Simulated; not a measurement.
# Eigenvalues along a path: ScS

```
Sc S
1.0
     0.00000    2.42178    2.42178
     2.42178    0.00000    2.42178
     2.42178    2.42178    0.00000
Sc S
1 1
Direct
  0.50000 0.50000 0.50000
  0.00000 0.00000 0.00000
```

The base volume is that of a database entry, with shape and atoms relaxed on PAW files at held volume, so it needn't be at zero pressure; the structure needn't be the stable phase, at rest or compressed.

Computed with an electronic-structure code; functional PBE, scalar-relativistic. Settings: a Γ-centred 12×12×12 k mesh, Fermi–Dirac smearing of 0.05 eV, no spin polarisation. Methods: LAPW: all electrons, basis error target 1 meV/atom.

This run: volume at 0.8 of the series' base cell.

Path points, in fractions of the reciprocal vectors: Γ (0.000, 0.000, 0.000), X (0.500, 0.000, 0.500), U (0.625, 0.250, 0.625), K (0.375, 0.375, 0.750), L (0.500, 0.500, 0.500), W (0.500, 0.250, 0.750). The distance column jumps between branches of the path. Levels in eV from the Fermi level; bands 9 to 19, counted from the lowest band of the run. The gap is zero, the pressure 35.6 GPa.

```
# k(1/Å) point b9 b10 b11 b12 b13 b14 b15 b16 b17 b18 b19
0.000 Γ -16.42 -2.75 -2.75 -2.75 -0.51 -0.51 -0.51 0.17 0.17 4.76 9.08
0.216 - -16.27 -3.78 -3.07 -3.07 -0.74 0.04 0.04 0.24 1.09 5.33 9.28
0.432 - -15.88 -5.32 -3.57 -3.57 -1.29 0.44 1.18 1.18 2.26 6.97 9.64
0.649 - -15.43 -6.43 -3.93 -3.93 -1.92 0.72 2.31 2.31 3.19 8.62 9.09
0.865 - -15.11 -6.90 -4.12 -4.12 -2.46 1.01 2.97 2.97 3.99 6.20 10.09
1.081 - -14.99 -6.86 -4.18 -4.18 -2.81 1.24 3.12 3.12 4.28 4.79 10.19
1.297 X -14.97 -6.75 -4.20 -4.20 -2.93 1.33 3.11 3.11 3.71 4.96 10.22
1.374 - -14.96 -6.74 -4.36 -4.23 -2.78 1.39 3.09 3.10 3.71 5.02 10.18
1.450 - -14.93 -6.72 -4.71 -4.32 -2.44 1.58 3.05 3.09 3.69 5.21 10.06
1.527 - -14.87 -6.68 -5.13 -4.45 -2.03 1.87 2.99 3.08 3.65 5.51 9.87
1.603 - -14.80 -6.63 -5.56 -4.61 -1.59 2.25 2.89 3.05 3.58 5.90 9.63
1.679 - -14.72 -6.57 -5.98 -4.77 -1.11 2.70 2.77 3.00 3.48 6.32 9.33
1.756 U -14.64 -6.48 -6.38 -4.93 -0.61 2.62 2.93 3.20 3.36 6.68 8.91
2.550 K -14.64 -6.48 -6.38 -4.93 -0.61 2.62 2.93 3.20 3.36 6.68 8.91
2.780 - -14.49 -7.21 -6.12 -5.30 1.04 2.02 2.55 2.86 4.88 6.35 8.10
3.009 - -14.67 -7.28 -5.58 -5.35 1.29 1.90 2.16 2.63 5.31 6.11 8.01
3.238 - -15.18 -6.53 -5.03 -4.85 0.58 1.13 1.47 2.39 4.97 6.01 8.45
3.468 - -15.79 -5.21 -4.33 -3.98 -0.01 0.39 0.68 1.42 2.95 6.46 9.06
3.697 - -16.25 -3.68 -3.38 -3.15 -0.38 -0.22 -0.05 0.58 1.11 5.35 9.25
3.926 Γ -16.42 -2.75 -2.75 -2.75 -0.51 -0.51 -0.51 0.17 0.17 4.76 9.08
4.113 - -16.30 -3.38 -3.15 -3.15 -0.34 -0.34 -0.25 0.67 0.67 5.15 9.20
4.301 - -15.98 -4.64 -3.88 -3.88 0.06 0.06 0.13 1.80 1.80 6.02 9.16
4.488 - -15.49 -5.99 -4.56 -4.56 0.52 0.65 0.65 3.13 3.13 6.24 9.43
4.675 - -14.93 -7.18 -5.09 -5.09 1.05 1.37 1.37 4.45 4.45 5.27 8.68
4.862 - -14.46 -8.04 -5.41 -5.41 1.80 2.06 2.06 4.00 5.58 5.58 7.46
5.050 L -14.26 -8.37 -5.52 -5.52 2.38 2.38 2.75 2.85 6.28 6.28 6.69
5.202 - -14.28 -8.27 -5.57 -5.50 1.97 2.35 2.75 3.34 5.73 5.77 7.23
5.355 - -14.35 -8.00 -5.71 -5.43 1.58 2.06 2.69 4.10 5.02 5.33 7.82
5.508 - -14.43 -7.59 -5.87 -5.38 1.31 1.59 2.79 4.13 4.28 5.87 8.28
5.661 - -14.52 -7.07 -6.02 -5.41 1.15 1.23 2.90 3.55 3.74 7.01 8.59
5.814 - -14.58 -6.54 -6.12 -5.60 1.07 1.08 2.82 3.12 3.44 8.17 8.79
5.967 W -14.60 -6.15 -6.15 -5.85 1.06 1.06 2.60 3.12 3.33 8.88 8.88
6.075 - -14.63 -6.35 -5.90 -5.76 0.28 1.76 2.53 3.12 3.38 8.28 8.90
6.183 - -14.70 -6.50 -5.60 -5.50 -0.52 2.32 2.33 3.12 3.49 7.15 9.15
6.291 - -14.79 -6.62 -5.24 -5.11 -1.30 2.06 2.72 3.11 3.59 6.19 9.63
6.399 - -14.89 -6.69 -4.83 -4.68 -2.03 1.74 2.95 3.11 3.67 5.49 9.93
6.507 - -14.95 -6.73 -4.42 -4.34 -2.64 1.45 3.07 3.11 3.70 5.09 10.14
6.615 X -14.97 -6.75 -4.20 -4.20 -2.93 1.33 3.11 3.11 3.71 4.96 10.22
```

Timing: the run behind this (2 atoms in its input) took 4.2 s of wall time on one thread of AMD EPYC 9R45 (Zen 5), with a peak memory of 0.38 GiB. The command was `dft run input.yaml --threads 1 --pin off --max-ram 2048MiB --backend cpu --events-out ev --progress --plain --runs-dir out`. The host was shared, so the time is rough. The program was a development build.
